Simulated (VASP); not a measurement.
# AlP (Imm2) in VASP: a series of runs, part 2 of 2

VASP 6.6.1. Earlier steps stand in the parts before.

## (3) Single point, LDA

Contents of INCAR:

```
PREC     = Accurate       # precision mode
ENCUT    = 520            # plane-wave cutoff, eV
EDIFF    = 1E-6           # SCF threshold, eV
ISMEAR   = 0              # smearing method
SIGMA    = 0.02           # smearing width, eV
LREAL    = False          # projectors in reciprocal space
LASPH    = True           # aspherical terms in the spheres
NELM     = 100            # most SCF steps
ALGO     = Normal         # electronic algorithm
ISIF     = 2              # what is computed and relaxed
LWAVE    = False          # write WAVECAR
LCHARG   = False          # write CHGCAR
NBANDS   = 16             # bands
```

Contents of KPOINTS:

```
regular mesh
0
Gamma
  8 6 8
```

Contents of POSCAR:

```
AlP
1.0
    3.8310063354      0.0000000000      0.0000000000
    0.0000000000      5.4178611170      0.0000000000
    0.0000000000      0.0000000000      3.8558132468
Al P
2 2
Direct
    0.0000000000      0.0000000000      0.0000000000
    0.5000000000      0.5000000000      0.5000000000
    0.0000000000      0.2500000000      0.5000000000
    0.5000000000      0.7500000000      0.0000000000
```

Potentials or basis: VASP PAW LDA potentials, release 64 (Al, P).

Command:

```bash
$ cat potpaw_LDA.64/Al/POTCAR potpaw_LDA.64/P/POTCAR > POTCAR
$ mpirun -np 1 vasp_std > vasp.out
```

It took 38 s on 1 thread of Intel Xeon 6975P-C (Granite Rapids), shared host; peak memory 0.22 GiB.

Results (log left out):

```
Free energy            : -22.8249 eV
Pressure               : 0.3 GPa
Largest force          : 0.057 eV/Å
Band gap on the k mesh : 1.39 eV
```

Forces in eV/Å, atoms in the order of the input:
```
Al   0.000  0.057  0.000
Al   0.000  0.057  0.000
P    0.000 -0.057  0.000
P    0.000 -0.057  0.000
```

Stress tensor (GPa, compression positive):
```
 0.80  0.00  0.00
 0.00  0.39  0.00
 0.00  0.00 -0.38
```

Levels at points of the mesh, in eV from the valence-band top:
| k point | band 4 | band 5 | band 6 | band 7 | band 8 | band 9 | band 10 | band 11 | band 12 | band 13 |
| --- | --- | --- | --- | --- | --- | --- | --- | --- | --- | --- |
| (0.00, 0.00, 0.00) | -2.21 | -2.15 | -0.03 | 0.00 | 0.00 | 1.39 | 2.30 | 3.25 | 4.44 | 4.49 |
| (0.50, 0.00, 0.00) | -4.43 | -2.91 | -2.91 | -0.90 | -0.90 | 3.62 | 3.62 | 5.99 | 5.99 | 6.11 |
| (0.00, 0.50, 0.00) | -2.93 | -1.37 | -1.37 | -1.32 | -1.32 | 2.72 | 2.72 | 3.97 | 3.97 | 7.03 |
| (0.50, 0.50, 0.00) | -5.66 | -0.81 | -0.81 | -0.79 | -0.79 | 2.69 | 2.69 | 4.67 | 4.67 | 4.76 |
| (0.00, 0.00, 0.50) | -4.42 | -2.92 | -2.92 | -0.87 | -0.87 | 3.67 | 3.67 | 6.04 | 6.04 | 6.18 |
| (0.50, 0.00, 0.50) | -5.43 | -2.16 | -2.16 | -2.16 | -2.16 | 1.41 | 1.41 | 2.33 | 2.33 | 10.99 |
| (0.00, 0.50, 0.50) | -5.67 | -0.79 | -0.79 | -0.76 | -0.76 | 2.75 | 2.75 | 4.73 | 4.73 | 4.75 |
| (0.50, 0.50, 0.50) | -5.02 | -3.29 | -3.29 | -2.92 | -2.92 | 4.24 | 4.24 | 5.94 | 5.94 | 6.04 |

A k mesh can miss the band edges.

## (4) Single point, LDA

Contents of INCAR:

```
SYSTEM = AlP
  PREC = Accurate
  ENCUT = 520
  EDIFF = 1E-6
  ISMEAR = 0
  SIGMA = 0.1
  LREAL = .FALSE.
  LASPH = .TRUE.
  NELM = 100
  ALGO = Normal
  ISIF = 2
  LWAVE = .FALSE.
  LCHARG = .FALSE.
  GGA = CA
  NBANDS = 16
```

Contents of KPOINTS:

```
Automatic mesh
0
G
  6 4 6
  0 0 0
```

POSCAR is that of step 3.

Potentials or basis: VASP PAW LDA potentials, release 64 (Al, P).

Command:

```bash
$ cat potpaw_LDA.64/Al/POTCAR potpaw_LDA.64/P/POTCAR > POTCAR
$ mpirun -np 1 vasp_std > vasp.out
```

OUTCAR:

```text
SYSTEM = AlP
   PREC = Accurate
   ENCUT = 520
   EDIFF = 1E-6
   ISMEAR = 0
   LREAL = .FALSE.
   LASPH = .TRUE.
   NELM = 100
   ISIF = 2
   GGA = CA

 ion  position               nearest neighbor table
   1  0.000  0.000  0.000-   4 2.35   4 2.35   3 2.36   3 2.36
   2  0.500  0.500  0.500-   3 2.35   3 2.35   4 2.36   4 2.36
   3  0.000  0.250  0.500-   2 2.35   2 2.35   1 2.36   1 2.36
   4  0.500  0.750  0.000-   1 2.35   1 2.35   2 2.36   2 2.36

  LATTYP: Found a simple orthorhombic cell.
 ALAT       =     3.8310063354
 B/A-ratio  =     1.0064752990
 C/A-ratio  =     1.4142135624

  Lattice vectors:

 A1 = (  -3.8310063354,   0.0000000000,   0.0000000000)
 A2 = (   0.0000000000,   0.0000000000,   3.8558132468)
 A3 = (   0.0000000000,   5.4178611170,   0.0000000000)

Analysis of symmetry for initial positions (statically):
=====================================================================
 Subroutine PRICEL returns following result:

  LATTYP: Found a body centered orthorhombic cell.
 ALAT       =     3.8310063354
 B/A-ratio  =     1.0064752990
 C/A-ratio  =     1.4142135624

[... 193 lines left out ...]
 cond. band min:       6.0023437637   @ k =   0.0000   0.0000   0.0000
 fundamental gap:      1.3856968536
 Fermi energy:         5.0849134950

 k-point     1 :       0.0000    0.0000    0.0000
  band No.  band energies     occupation
      1      -6.9955      2.00000
      2      -4.5599      2.00000
      3      -0.7890      2.00000
      4       2.4054      2.00000
      5       2.4694      2.00000
      6       4.5897      2.00000
[... 433 lines left out ...]
      3      -0.8718      2.00000
      4      -0.8718      2.00000
      5       2.6900      2.00000
      6       2.6900      2.00000
[... 8 lines left out ...]
     15      12.9038      0.00000
     16      12.9038      0.00000

 [... further k-points ...]

------------------------ aborting loop because EDIFF is reached ----------------------------------------

  FORCE on cell =-STRESS in cart. coord.  units (eV):
  Direction    XX          YY          ZZ          XY          YZ          ZX
  --------------------------------------------------------------------------------------
  -------------------------------------------------------------------------------------
  Total        0.4225796      0.1707828     -0.1704185      0.0000000      0.0000000      0.0000000
  in kB        8.4598437      3.4189909     -3.4116987      0.0000000      0.0000000      0.0000000
  external PRESSURE =       2.8223786 kB  Pullay stress =       0.0000000 kB

 VOLUME and BASIS-vectors are now :
 -----------------------------------------------------------------------------
  energy-cutoff  :      520.00
  volume of cell :       80.03
      direct lattice vectors                 reciprocal lattice vectors
     3.831006335  0.000000000  0.000000000     0.261028020  0.000000000  0.000000000
     0.000000000  5.417861117  0.000000000     0.000000000  0.184574683  0.000000000
     0.000000000  0.000000000  3.855813247     0.000000000  0.000000000  0.259348660

 POSITION                                       TOTAL-FORCE (eV/Angst)
 -----------------------------------------------------------------------------------
      0.00000      0.00000      0.00000         0.000000      0.056690      0.000000
      1.91550      2.70893      1.92791        -0.000000      0.056690     -0.000000
      0.00000      1.35447      1.92791         0.000000     -0.056690      0.000000
      1.91550      4.06340      0.00000         0.000000     -0.056690      0.000000
 -----------------------------------------------------------------------------------
    total drift:                               -0.000000     -0.000047     -0.000000

  FREE ENERGIE OF THE ION-ELECTRON SYSTEM (eV)
  ---------------------------------------------------
  free  energy   TOTEN  =       -22.8190750893 eV

  energy  without entropy=      -22.8190750893  energy(sigma->0) =      -22.81907509
```

stdout:

```text
POSCAR found type information on POSCAR AlP
 POSCAR found :  2 types and       4 ions
 scaLAPACK will be used
 LDA part: xc-table for (Slater(with rela. corr.)+CA(PZ))
 , standard interpolation
 POSCAR, INCAR and KPOINTS ok, starting setup
 FFT: planning ... GRIDC
 FFT: planning ... GRID_SOFT
 FFT: planning ... GRID
 WAVECAR not read
 entering main loop
```

Run time: 17 s. Hardware: 1 thread of Intel Xeon 6975P-C (Granite Rapids), shared host; peak memory 0.18 GiB.

Results:

* Free energy: -22.8191 eV
* Pressure: 0.3 GPa
* Largest force: 0.057 eV/Å
* Band gap on the k mesh: 1.39 eV

Forces in eV/Å, atoms in the order of the input:
```
Al   0.000  0.057  0.000
Al   0.000  0.057  0.000
P    0.000 -0.057  0.000
P    0.000 -0.057  0.000
```

Stress tensor (GPa, compression positive):
```
 0.85  0.00  0.00
 0.00  0.34  0.00
 0.00  0.00 -0.34
```

## (5) Overview

```csv
cell,k mesh,smearing,gap on the mesh (eV),pressure (GPa),largest force (eV/Å)
"Imm2, 19.98 Å³/atom",8 × 6 × 8,gaussian 0.02 eV,1.38,0.4,-
"Imm2, 20.01 Å³/atom",8 × 6 × 8,gaussian 0.02 eV,1.39,0.3,0.06
"Imm2, 20.01 Å³/atom",6 × 4 × 6,gaussian 0.1 eV,1.39,0.3,0.06
```

Alike in all rows: task single point; level LDA; potentials or basis VASP PAW LDA potentials, release 64 (Al, P); no spin polarisation; cutoff (eV) 520.

On the cell as given the gap runs from 1.38 eV (LDA) to 1.39 eV (LDA); the meshes differ, which moves gaps too.

Absolute energies hang on the potentials; compare differences alone.
